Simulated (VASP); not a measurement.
Runs of VASP 6.6.1 on InBi. Symmetry: F-43m, No. 216, cubic system. Conventional cell: a = 6.722 Å, b = 6.722 Å, c = 6.722 Å, α = 90.00°, β = 90.00°, γ = 90.00°. Around In (site symmetry -43m) lie 4 Bi at 2.91 Å. Around Bi (site symmetry -43m) lie 4 In at 2.91 Å. The cell was built by a generator and needn't be a form met in nature.

| task | level | potentials or basis | spin | cell | k mesh | cutoff (eV) | pressure (GPa) |
| --- | --- | --- | --- | --- | --- | --- | --- |
| relaxation of cell and atoms | PBEsol | VASP PAW PBE potentials, release 64 (In_d, Bi_d) | off | relaxed | 10 × 10 × 10 | 600 | 0.0 |
| band structure | LDA | VASP PAW LDA potentials, release 64 (In_d, Bi_d) | off | as given | 10 × 10 × 10 | 520 | -1.2 |
| band structure | r2SCAN | VASP PAW PBE potentials, release 64 (In_d, Bi_d) | off | as given | 10 × 10 × 10 | 520 | 0.5 |
| band structure | PBEsol | VASP PAW PBE potentials, release 64 (In_d, Bi_d) | off | as given | 10 × 10 × 10 | 520 | -0.1 |
| band structure | PBEsol | VASP PAW PBE potentials, release 64 (In_d, Bi_d) | SOC, no magnetisation | as given | 6 × 6 × 6 | 520 | (a) |

Alike in all rows: smearing gaussian 0.03 eV.

**Question.** Estimate the missing entries.

**Answer.** (a) 0.6.

Caveats: the PAW data sets were made with another functional, which shifts forces and pressure a little (some runs); the relaxation stopped at its first step, so nothing moved (some runs).

Wall time of the runs with 2 atoms in the input: PBEsol cell relaxation, 79 s; LDA band structure, 3 min; PBEsol band structure, 3.4 min; PBEsol band structure with spin-orbit coupling, 11 min; r2SCAN band structure, 14 min. They ran on one MPI rank of AMD EPYC 7R13 (Zen 3). Launch command of the longest: `mpirun -np 1 vasp_std > vasp.out`. The times give a sense of scale, and aren't a controlled comparison. The hosts were shared with other jobs, which can slow a run.
